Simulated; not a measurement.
# YB2 (AlB2 type): other levels of theory at one geometry

One table from this session's results is given with a row withheld; the runs are named, their logs left out.

Program: an electronic-structure code. Level of theory: DFT at several levels, plane waves, PAW. These are calculated values, not measurements.

3 further runs of the same task are left out: 2 that didn't finish, 1 set aside as unsound or not needed. Runs told in other sessions of the task aren't counted.

**The starting structure**

It takes space group P6/mmm (No. 191, hexagonal). Conventional cell: a = 3.296 Å, b = 3.296 Å, c = 3.858 Å, α = 90.00°, β = 90.00°, γ = 120.00°. Y (site symmetry 6/mmm) has 12 B at 2.71 Å in its first shell of neighbours. B (site symmetry -6m2) has 3 B at 1.90 Å and 6 Y at 2.71 Å in its first shell of neighbours.

Coordinates:

```cif
data_structure
_symmetry_space_group_name_H-M 'P 1'
_symmetry_Int_Tables_number 1
_cell_length_a 3.2955
_cell_length_b 3.2955
_cell_length_c 3.8583
_cell_angle_alpha 90.000
_cell_angle_beta 90.000
_cell_angle_gamma 120.000
_cell_volume 36.29
loop_
_atom_site_label
_atom_site_type_symbol
_atom_site_fract_x
_atom_site_fract_y
_atom_site_fract_z
_atom_site_occupancy
Y1 Y 0.00000 0.00000 0.00000 1
B1 B 0.33333 0.66667 0.50000 1
B2 B 0.66667 0.33333 0.50000 1
```

This cell comes from an earlier session at PBE: 12.096 Å³/atom at 0.00 GPa, on a 12×12×10 mesh, a metal on this mesh.

Levels to run: PBE+SOC; r²SCAN; PBEsol; LDA. Hardware: 2 threads of Arm Neoverse V1, shared host.

The first run:

File input.yaml:

```yaml
crystal:
  lattice:
    - [3.2955109363, 0.0, 0.0]
    - [-1.6477554682, 2.8539961893, 0.0]
    - [0.0, 0.0, 3.8583232302]
  atoms:
    - { symbol: "Y", position: [0.0, 0.0, 0.0] }
    - { symbol: B, position: [0.3333333333, 0.6666666667, 0.5] }
    - { symbol: B, position: [0.6666666667, 0.3333333333, 0.5] }
basis:
  ecutwfc: 420
  ecutrho_ratio: 4
kpoints:
  mp_grid: { grid: [12, 12, 10] }
hamiltonian:
  xc: pbe
scf:
  occupations: { method: gaussian, width: 0.05 }
output:
  forces: true
  stress: true
  eigenvalues: true
  populations: true
  dos: { projected: true, de: 0.02 }
  write_density: true
  write_potential: true
  elf: true
  volumetric_format: npy
magnetization:
  noncollinear: true
  spin_orbit: true
```

Command:

```console
dft run input.yaml --threads 2 --pin off --max-ram 2662MiB --backend cpu --events-out ev --progress --plain --runs-dir out
```

Among the steps run: PBE+SOC; r²SCAN; PBEsol; LDA.

One table of the session follows, with a row left open; its other results are not shown here.

```
  level  pressure (GPa)
    PBE             0.0
    LDA            -7.5
 PBEsol            -3.7
PBE+SOC             0.0
 r²SCAN               ?
```

Q: Estimate the row for r²SCAN from the others.

The run gave: pressure (GPa): 0.7. In the column «pressure (GPa)» it is the highest.

The pressure runs from -7.5 GPa (LDA) to 0.7 GPa (r²SCAN); a negative pressure means that level wants a smaller cell, a positive one a larger cell. Total energies of different levels have different zeros and can't be compared.

Wall-clock times with 3 atoms in the input: PBEsol single point, 2.2 s; LDA single point, 2.4 s; r2SCAN single point, 6.1 s; PBE single point, 16 s; PBE single point with spin-orbit coupling, 16 s. They ran on 2 threads of Arm Neoverse V1. This isn't a like-for-like benchmark. The machines were shared with other jobs. The program was a development build.
